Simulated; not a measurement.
# Relaxation: EuCl2

Launch command:

```bash
dft run input.yaml --threads 1 --pin off --max-ram 2560MiB --backend cpu --events-out ev --progress --plain --runs-dir out
```

The input file (plane waves):

```yaml
crystal:
  lattice:
    - [0.0, 3.43501407, 3.43501407]
    - [3.43501407, 0.0, 3.43501407]
    - [3.43501407, 3.43501407, 0.0]
  atoms:
    - { symbol: Eu, position: [0.0, 0.0, 0.0], spin: 6.9 }
    - { symbol: Cl, position: [0.25, 0.25, 0.25] }
    - { symbol: Cl, position: [0.75, 0.75, 0.75] }
kpoints:
  mp_grid: { grid: [5, 5, 5], shift: [0, 0, 0] }
magnetization:
  spin_polarized: true
scf:
  occupations: { method: tetrahedron }
  initial_density: { chi_scale: 0.3 }
hamiltonian:
  pseudopotentials: { kind: paw }
  xc: pbe
  hubbard:
    projectors: all-electron-ortho-atomic
    sites: [{ species: Eu, l: f, u_eff: 4.48 }]
basis:
  ecutwfc: 420
output:
  forces: true
  stress: true
  eigenvalues: true
relax:
  max_steps: 40
  cell: {}
```

Origin of the cell: a known structure type with other elements, at an estimated volume, so it need not be a known compound.

Output (shortened):

```
Warning: relax: with tetrahedron occupations the Hellmann–Feynman forces and the energy need not agree along the walk (scf.occupations.method in the input reference, under Limitations); prefe […]
Warning: output.forces, output.stress, relax.cell or npt_langevin: where a Kohn–Sham band that disperses or a degenerate level is filled in part under the method tetrahedron, the forces or th […]
Eu: projections on atomic orbitals take those of the free atom [Kr 4d10] 4f7 5s2 5p6 5d0 6s2, of charge +0.00 (hamiltonian.pseudopotentials.projection_atoms); the dataset's partial waves leav […]
Cl: projections on atomic orbitals take those of the free atom [Ne] 3s2 3p5, of charge +0.00 (hamiltonian.pseudopotentials.projection_atoms); the dataset's partial waves leave at most 2.1e-7 […]
Pseudopotentials: kind: paw
Pseudopotential: Eu, paw, valence charge 17, recommended cutoff 420 eV (normal), Eu.paw
Pseudopotential: Cl, paw, valence charge 7, recommended cutoff 420 eV (normal), Cl.paw
Functional definition: PBE
  exchange = pbe_x(kappa = kappa, mu = beta*pi^2/3)
  correlation = pbe_c(beta = beta)
Crystal: 3 atoms, lattice volume = 81.062 Å³
Basis set: ecut = 420 eV, 1591 PW (Γ), exchange–correlation on 72×72×72 points (8 copies of the dense FFT grid, shifted against one another)
[… 10 lines left out …]
Initial density: superposition of atomic densities (chi_scale 0.3, normalization cell)
Starting moments: Σ|m| = 6.9 μB on 1 of 3 sites
Functional: x = pbe(κ = 0.804, μ = 0.219515), c = pbe(β = 0.066725)
SCF iter   1: F=—  HF=-10930.765334 eV  Δρ=2.33e-1  dr2=3.21e0  dr2_m=3.06e1  M=7.000 μB ∫|m|=7.245 μB
SCF iter   2: F=—  HF=-10923.838929 eV  Δρ=3.31e-2  dr2=3.80e-1  dr2_m=4.35e-1  M=7.000 μB ∫|m|=7.137 μB  defer=33
SCF iter   3: F=—  HF=-10926.459765 eV  Δρ=9.11e-3  dr2=6.80e-2  dr2_m=1.14e-2  M=7.000 μB ∫|m|=7.112 μB  defer=33
SCF iter   4: F=—  HF=-10929.372063 eV  Δρ=3.75e-3  dr2=1.03e-2  dr2_m=5.89e-3  M=7.000 μB ∫|m|=7.100 μB  defer=32
SCF iter   5: F=—  HF=-10931.086826 eV  Δρ=4.31e-3  dr2=8.79e-4  dr2_m=1.00e-2  M=7.000 μB ∫|m|=7.092 μB  defer=34
SCF iter   6: F=—  HF=-10931.781510 eV  Δρ=4.59e-3  dr2=1.96e-3  dr2_m=9.66e-3  M=7.000 μB ∫|m|=7.088 μB  defer=34
SCF iter   7: F=—  HF=-10932.537138 eV  Δρ=4.22e-3  dr2=8.66e-3  dr2_m=4.63e-3  M=7.000 μB ∫|m|=7.080 μB  defer=34
SCF iter   8: F=—  HF=-10932.533538 eV  Δρ=1.07e-3  dr2=3.01e-4  dr2_m=4.90e-4  M=7.000 μB ∫|m|=7.083 μB  defer=34
SCF iter   9: F=—  HF=-10932.534276 eV  Δρ=4.02e-4  dr2=2.61e-5  dr2_m=7.51e-5  M=7.000 μB ∫|m|=7.083 μB  defer=32
SCF iter  10: F=—  HF=-10932.534352 eV  Δρ=9.64e-5  dr2=1.32e-5  dr2_m=4.29e-6  M=7.000 μB ∫|m|=7.083 μB  defer=32
SCF iter  11: F=—  HF=-10932.534342 eV  Δρ=1.94e-5  dr2=1.20e-7  dr2_m=2.32e-7  M=7.000 μB ∫|m|=7.083 μB  defer=32
SCF iter  12: F=—  HF=-10932.534350 eV  Δρ=2.87e-6  dr2=1.63e-9  dr2_m=2.82e-9  M=7.000 μB ∫|m|=7.083 μB  defer=32
SCF iter  13: F=—  HF=-10932.534350 eV  Δρ=2.34e-7  dr2=4.99e-11  dr2_m=1.13e-11  M=7.000 μB ∫|m|=7.083 μB  defer=32
SCF iter  14: F=-10932.534350 eV  HF=-10932.534350 eV  Δρ=5.24e-8  dr2=2.77e-12  dr2_m=1.06e-12  M=7.000 μB ∫|m|=7.083 μB
relax step   1: F+E_penalty+E_count = -10932.534350 eV  Δ(F+E_penalty+E_count) = +0.000e0 eV  max|allowed force component| = 1.060e-18 eV/Å  Δτ_max = 0.0000 Å  P = +2.517 GPa  Ω = 81.062 Å³  (14 SCF iters, accepted)
relax step   2: F+E_penalty+E_count = -10932.571749 eV  Δ(F+E_penalty+E_count) = -3.740e-2 eV  max|allowed force component| = 1.503e-17 eV/Å  Δτ_max = 0.0000 Å  P = -0.082 GPa  Ω = 86.545 Å³ […]
relax step   3: F+E_penalty+E_count = -10932.571854 eV  Δ(F+E_penalty+E_count) = -1.054e-4 eV  max|allowed force component| = 1.484e-17 eV/Å  Δτ_max = 0.0000 Å  P = -0.009 GPa  Ω = 86.360 Å³ […]
relax step   4: F+E_penalty+E_count = -10932.573545 eV  Δ(F+E_penalty+E_count) = -1.690e-3 eV  max|allowed force component| = 1.542e-17 eV/Å  Δτ_max = 0.0000 Å  P = -0.009 GPa  Ω = 86.360 Å³  stress off target by 8.91e-3 GPa […]
SCF 1 converged in 13 iterations: F = -10932.573545 eV  dr2 = 4.85e-11
a single-point calculation of the run's input, under the relaxation's own `scf.mixing.negative_modes` where the relaxation goes by `scf.lower_state_search: light` itself or types `scf.max_ite […]
SCF converged after 6 iterations
Stability not checked: this state was not tested for a lower state beside it, because cold or Methfessel-Paxton smearing, or corrected tetrahedra, fill the levels in a way that the test cannot read (fill_not_monotonic; […]
Magnetization: 7.0000 μB (19.0000 up, 12.0000 down)
Absolute magnetization: 7.0837 μB (∫|ρ↑−ρ↓|, with the PAW one-centre terms)
Spin contamination: 0.0062 ħ² per cell (⟨S²⟩ above its minimum at these occupations)
Per-site moments (μB) at R_I (Å): [(6.898976, 1.253284), (-0.015835, 1.253284), (-0.015835, 1.253284)]
Free energy (F): -10932.573545 eV
Harris-Foulkes:  -10932.573545 eV  (|F-HF|=8.91e-11)
Internal energy: -10932.573545 eV  (E = F + TS)
E sigma→0 (E₀):  -10932.573545 eV
Fermi energy:    5.770318 eV
--- Per-component energies (eV) ---
  E_band       = -97.846174
  E_kinetic    = 670.602197
  E_local      = -2814.715042  (includes V_loc(G=0)·N_el)
  E_nonlocal   = 541.544137
  E_hartree    = 1095.187932
  E_xc         = -390.705538
  E_vxc        = -445.901762  (∫ρ·V_xc dr)
  E_hubbard    = 0.048611  (on-site DFT+U / exact-exchange correction)
  E_vhub       = -15.600878  (the Hubbard potential's part of the band-sum identity)
  E_paw        = -7712.579105  (= ΣΔE_a)
  E_vpaw       = -224.150721  (= ΣTr[D̂ρ^β])
  E_aug_tail   = 0.000181  (compensation charges beyond the density's cutoff)
  E_ewald      = -2321.956918
  E_smearing   = -0.000000  (= −TS)
  Σ components = -10932.573545   (vs F -10932.573545, Δ=0.00e0)
--- Forces (eV/Å), atoms counted from 1 ---
  atom   1  Eu    -0.000000     0.000000     0.000000
  atom   2  Cl     0.000000     0.000000     0.000000
  atom   3  Cl    -0.000000    -0.000000    -0.000000
  max |Σ_I F_I| component: 2.31e-18 eV/Å
--- Stress (GPa, compression-positive) ---
       -0.008912      -0.000000       0.000000
       -0.000000      -0.008912      -0.000000
       -0.000000      -0.000000      -0.008912
  P = ⅓ Tr σ = -0.0089 GPa (-0.089 kbar)
--- Relaxed structure (3 steps of the walk, 3 accepted, 1 SCFs on fresh bases) ---
  F+E_penalty+E_count = -10932.573545 eV   max|allowed force component| = 1.542e-17 eV/Å   (the final SCF, on the basis selected at the relaxed cell)
  cell:  # Å, volume = 86.3603 Å³
    - [0.0, 3.508284, 3.508284]
    - [3.508284, 0.0, 3.508284]
    - [3.508284, 3.508284, 0.0]
  atoms:
    - { symbol: Eu, position: [0.0, 0.0, 0.0] }
    - { symbol: Cl, position: [0.25, 0.25, 0.25] }
    - { symbol: Cl, position: [0.75, 0.75, 0.75] }
```

Caveats: forces and stress under tetrahedra may miss the slope of the energy; no spin-orbit coupling, though heavy elements are present; one start, so the magnetic state may not be the lowest; the end state was compared with a single point and may differ; the relaxation held the start's symmetry, so the end may be a saddle point.

The run took 37 s on 1 thread of Arm Neoverse N1, on a shared host, peak memory 0.39 GiB, from the program's own first density.
